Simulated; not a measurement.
This is a single-point calculation with the program on B4Sb3N as one 8-atom ordering (Amm2) on the zincblende lattice; the level of theory is r2SCAN. The geometry is the r2SCAN minimum.

Input (YAML):
```yaml
crystal:
  lattice:
    - [3.5700221697, 0.0, 0.0]
    - [0.0, 3.475153867, 4.8993972488]
    - [0.0, -3.475153867, 4.8993972488]
  atoms:
    - { symbol: "N", position: [0.0, 0.0129178471, 0.0129178471] }
    - { symbol: Sb, position: [0.5, 0.0054602065, 0.488558002] }
    - { symbol: Sb, position: [0.5, 0.488558002, 0.0054602065] }
    - { symbol: Sb, position: [0.0, 0.5044671425, 0.5044671425] }
    - { symbol: B, position: [0.5, 0.8993197287, 0.8993197287] }
    - { symbol: B, position: [0.0, 0.9110499962, 0.2972283264] }
    - { symbol: B, position: [0.0, 0.2972283264, 0.9110499962] }
    - { symbol: B, position: [0.5, 0.3809987506, 0.3809987506] }
kpoints:
  mp_grid: { grid: [8, 4, 4] }
  band_path:
    path:
      - [0.0, 0.0, 0.0]
      - [0.0, 0.5, 0.5]
      - [0.0, 0.6242225524, 0.3757774476]
      - [0.0, 0.3757774476, -0.3757774476]
      - [0.5, 0.0, 0.0]
      - [0.5, 0.3757774476, -0.3757774476]
      - [0.5, 0.6242225524, 0.3757774476]
      - [0.5, 0.5, 0.5]
      - [0.0, 0.5, 0.0]
      - [0.0, 0.25, 0.25]
      - [0.0, 0.25, -0.25]
    npoints: 1
hamiltonian:
  xc: r2scan
scf:
  occupations: { method: fermi_dirac, width: 0.02 }
  n_extra_bands: 6
output:
  forces: true
  stress: true
  eigenvalues: true
  write_density: true
  write_potential: true
  elf: true
  volumetric_format: npy
```

Command: `dft run input.yaml --threads 4 --pin off --max-ram 6451MiB --backend cpu --events-out ev --progress --plain --runs-dir out`. Wall time 22 s on 4 threads of AMD EPYC 7R43 64-Core Processor (Zen 3) (shared host); peak host memory 0.7 GiB.

Problem. What does the program print?

Solution. Output, abridged:
```
scf.n_extra_bands = 6 over 31 filled bands (N_el = 62.0): the run solves 37 bands
Functional definition: r2SCAN
Crystal: 8 atoms, lattice volume = 121.568 Å³
Basis set: ecut = 500 eV, 3073 PW (Γ)
Symmetry: 4 space group operations
Space group: Amm2 (ITA 38)
k-points: 35 of 128 (time reversal used)
SCF 1 converged in 8 iterations: F = -20503.112642 eV  dr2 = 3.70e-8
SCF converged after 8 iterations
Free energy (F): -20503.112642 eV
Internal energy: -20503.110054 eV  (E = F + TS)
E sigma→0 (E₀):  -20503.111348 eV
Entropy (-TS):   -0.002588 eV (-0.324 meV/atom)
Fermi energy:    10.683014 eV
--- Per-component energies (eV) ---
  E_band       = -459.243872
  E_kinetic    = 932.310217
  E_local      = -5054.078559
  E_nonlocal   = 1187.834129
  E_hartree    = 2278.820746
  E_xc         = -562.241708
  E_vxc        = -550.351233
  E_paw        = -14262.362434
  E_vpaw       = -1565.393177
  E_vtau       = 32.799038
  E_ewald      = -5024.807233
  E_core_change = 1.414778
  E_smearing   = -0.002588
--- Forces (eV/Å), atoms counted from 1 ---
  atom   1  N       0.00000      0.00000      0.04606
  atom   2  Sb      0.00000      0.03094      0.01161
  atom   3  Sb      0.00000    -0.03094      0.01161
  atom   4  Sb      0.00000      0.00000      0.01411
  atom   5  B       0.00000      0.00000    -0.02864
  atom   6  B       0.00000    -0.01201    -0.01239
  atom   7  B       0.00000      0.01201    -0.01239
  atom   8  B       0.00000      0.00000    -0.02992
--- Stress (GPa, compression-positive) ---
       -0.086770       0.000000       0.000000
        0.000000      -0.114163       0.000000
        0.000000       0.000000       0.201292
  P = ⅓ Tr σ = 0.0001 GPa (0.001 kbar)
--- Band table (eV; the first three rows and the last of 35) ---
  k-point 0: bands = […, 7.9393, 8.5917, 9.4185, 9.6716, 10.8052, 11.1466, 11.2051, 11.6175, 12.4553, 13.2086, …]
  k-point 1: bands = […, 7.8639, 7.8733, 9.2325, 9.5515, 10.0371, 10.7472, 10.8268, 12.1668, 13.0314, 13.5916, …]
  k-point 2: bands = […, 6.4776, 7.7620, 7.8178, 9.5527, 10.3044, 10.3523, 10.7408, 12.7445, 13.1564, 13.6030, …]
  k-point 34: bands = […, 6.3013, 7.0687, 8.4738, 9.0789, 9.3449, 9.6649, 10.7513, 11.0326, 12.2347, 12.4218, …]
```
Iteration counts and the last digits belong to this one run.

The rows of the band table are 0: (0, 0, 0) = Γ, 1: (0, 0, 1/4), 2: (0, 0, -1/2) = S, 34: (-1/2, -1/2, -1/2) = T.

bands.tsv, columns around the gap (it counts bands from 0):
```tsv
# k_distance	band_26	band_27	band_28	band_29	band_30	band_31	band_32	band_33	band_34
# fermi_ev = 10.683014
# [0, 0, 0] at k_distance = 0.000000
# [0, 0.5, 0.5] at k_distance = 0.641220
# [0, 0.6242225524, 0.3757774476] at k_distance = 0.865818
# [0, 0.3757774476, -0.3757774476] at k_distance = 1.651963
# [0.5, 0, 0] at k_distance = 2.763716
# [0.5, 0.3757774476, -0.3757774476] at k_distance = 3.443133
# [0.5, 0.6242225524, 0.3757774476] at k_distance = 4.229278
# [0.5, 0.5, 0.5] at k_distance = 4.453876
# [0, 0.5, 0] at k_distance = 5.493823
# [0, 0.25, 0.25] at k_distance = 5.945831
# [0, 0.25, -0.25] at k_distance = 6.499998
# levels_relative_to = fermi_ev
0.000	-2.091	-1.265	-1.011	0.122	0.464	0.522	0.935	1.772	2.526
0.641	-3.352	-2.437	-1.762	-1.601	-1.231	0.373	0.785	2.728	3.443
0.866	-2.637	-2.600	-2.154	-1.736	-0.682	0.467	1.334	2.907	3.413
1.652	-2.637	-2.600	-2.154	-1.736	-0.682	0.467	1.334	2.907	3.413
2.764	-5.097	-5.060	-4.442	-3.246	-1.262	1.540	2.877	3.002	4.209
3.443	-3.726	-2.817	-2.173	-1.939	-1.602	0.319	0.872	1.964	2.174
4.229	-3.726	-2.817	-2.173	-1.939	-1.602	0.319	0.872	1.964	2.174
4.454	-3.614	-2.209	-1.604	-1.338	-1.018	0.068	0.350	1.552	1.739
5.494	-2.921	-2.865	-1.130	-0.379	-0.331	0.058	2.062	2.473	2.920
5.946	-2.661	-1.225	-1.126	-0.981	-0.621	-0.258	1.259	1.976	3.153
6.500	-2.811	-1.781	-1.507	-1.379	-0.020	0.013	1.730	2.804	3.054
```
In order the rows are Γ, Y, C₀, Σ₀, Z, A₀, E₀, T, S, Γ–Y (0.50), Σ₀–Γ (0.33).

Planar averages along the third cell vector, from rho_z.tsv and v_z.tsv (valence density with its augmentation; electrostatic potential energy of an electron, of which only differences have a meaning):
```csv
z (Å),ρ (e/Å³),v_es (eV)
0.00,1.048,1.04
0.13,0.991,2.18
0.40,0.638,4.73
0.53,0.458,6.22
0.80,0.250,8.94
0.93,0.207,9.83
1.20,0.182,10.21
1.33,0.188,9.60
1.47,0.202,8.64
1.74,0.258,6.09
1.87,0.299,4.55
2.14,0.404,1.63
2.27,0.484,0.69
2.40,0.612,0.19
2.67,1.070,0.20
2.80,1.321,0.57
3.07,1.398,1.45
3.20,1.168,1.92
3.47,0.585,3.47
3.60,0.391,4.67
3.74,0.275,6.15
4.00,0.176,9.34
4.14,0.155,10.54
4.40,0.145,11.50
4.54,0.152,11.33
4.67,0.168,10.71
4.94,0.223,7.62
5.07,0.262,5.38
5.34,0.383,1.48
5.47,0.491,0.22
5.74,0.827,-0.49
5.87,0.983,0.07
```

r2SCAN gives no gap: the lowest nominally empty band dips 0.72 eV below the top of the last filled one (its bottom at Γ–Y (0.50 of the way from Γ), the top at Γ), so the cell is a metal or semimetal at this level. The mean stress is close to zero (0.00 GPa). The largest force is 0.05 eV/Å.

All values are calculated for a non-magnetic cell, which may be hypothetical.

No spin-orbit coupling is included; it can move band edges with weight on the heavy atoms by tenths of an eV.
